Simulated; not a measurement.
These are results of an electronic-structure code, DFT PBE, scalar-relativistic, plane waves, PAW, and for the lanthanide a 4f-in-core norm-conserving potential, not measurements. Settings: cutoff 690 eV, Γ-centred meshes spaced at most about 0.3 Å⁻¹, and about 0.25 Å⁻¹ or finer for metals (2π included), Gaussian smearing. No spin polarisation.

All energies are static (0 K, no zero-point motion).

Two relaxed structures of SmNb:

A.

```
Sm Nb
1.0
     5.41894    0.00000    0.00000
    -2.70947    4.69294    0.00000
     0.00000    0.00000    8.16708
Sm Nb
4 4
Cartesian
  0.0000 0.0000 0.0000
  0.0000 0.0000 4.0835
  0.0000 3.1286 2.0418
  2.7095 1.5643 6.1253
  0.0000 3.1286 4.9188
  2.7095 1.5643 0.8353
  2.7095 1.5643 3.2483
  0.0000 3.1286 7.3318
```

B.

```
Sm Nb
1.0
     3.40915    0.00000    0.00000
    -1.70458    2.95241    0.00000
     0.00000    0.00000   10.09582
Sm Nb
2 2
Direct
  0.33333 0.66667 0.65828
  0.66667 0.33333 0.34172
  0.33333 0.66667 0.09222
  0.66667 0.33333 0.90778
```

Problem. Which would you expect to be lower, and how large is the difference?

Solution. B is lower, by 18 meV/atom. A has space group P6_3/mmc (No. 194), 26.0 Å³/atom and no gap on its mesh; B has Sm and Nb ordered on hcp sites, space group P-3m1 (No. 164), 25.4 Å³/atom and no gap. Counting all near atoms (those within 1.25 times the shortest distance at each site; a plus sign parts nearer from farther groups; a slash parts the counts of unlike sites), A has Sm 2+6/6+6, Nb 1+1 and B has Sm 9+3, Nb 3+3. Even the lower one lies +0.39 eV/atom against the reference forms of the elements (uncorrected), so neither is stable at this level. In A, around Sm on a site of symmetry -3m lie 6 Nb at 3.24 Å, 6 Sm at 3.74 Å and 2 Sm at 4.08 Å; Sm on a site of symmetry -6m2 is surrounded by 2 Nb at 2.88 Å, 6 Nb at 3.35 Å and 6 Sm at 3.74 Å; Nb is surrounded by 1 Nb at 2.41 Å, 1 Sm at 2.88 Å, 6 Sm at 3.24–3.35 Å and 3 Nb at 3.55 Å. In B, Sm has 3 Nb at 3.20 Å, 6 Sm at 3.41 Å and 3 Sm at 3.75 Å; Nb has 3 Nb at 2.71 Å, 3 Sm at 3.20 Å and 6 Nb at 3.41 Å. Both come from invented guesses. The lowest form computed isn't among them: it has space group P4/nmm (No. 129), 25.5 Å³/atom and lies 198 meV/atom below the best shown.

For metals, differences of a few meV/atom aren't resolved. Cells relaxed within their symmetry can be saddle points. Some candidate types were left out of the draw beforehand, so a known form may be missing.

The lanthanide is trivalent by construction, without f bands, f moments or other valences.
